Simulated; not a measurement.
**Two states of MgCrF6**

```
Cr F Mg
1.0
     5.13322   -0.02371    0.01824
    -2.58714    4.33364    0.03829
     0.02938   -2.83407    4.41283
Cr F Mg
1 6 1
Direct
  0.03585 0.06993 0.03494
  0.24980 0.91026 0.78116
  0.84218 0.10323 0.77475
  0.68561 0.47887 0.78856
  0.75933 0.12160 0.20358
  0.09716 0.83382 0.19834
  0.33358 0.48986 0.27371
  0.47824 0.99111 0.46560
```

Level: LDA, with U_eff = 2.17 eV on Cr d (all-electron-ortho-atomic projectors); 420 eV; 4×5×4 Γ-centred mesh; fermi-dirac occupations (width 0.014 eV); the program, fixed geometry.

State A: no moments (no spin polarisation). State B: Cr1 up (collinear spin).

Task: Which state is lower, and how do they differ?

Result: State B is lower by 176.6 meV an atom at zero smearing.

| state | free energy (meV/atom) | largest moment in a small sphere (μB) | net moment (μB/cell) | gap on mesh (eV) | pressure (GPa) | largest force (eV/Å) |
| --- | --- | --- | --- | --- | --- | --- |
| A | 176.4 | 0.00 | 0.00 | 0.07 (under the smearing) | -1.1 | 6.70 |
| B | 0.0 | 1.46 | 2.00 | 0.60 | 0.1 | 8.27 |

Origin: a strained cell with displaced atoms, so it need not be a known compound. Caveats: an odd or shifted mesh can miss the band edges, so this level's true gap may be smaller; atoms or cell far from equilibrium; the Fermi level lies in a narrow band between gaps, which spin or distortion may split; the k mesh is coarse if the cell is a metal.

Timing: of two timed runs behind this (inputs of 8 atoms), the shorter needed 63 s of wall time and the longer 72 s, on one thread (processor not recorded). The program was a development build.
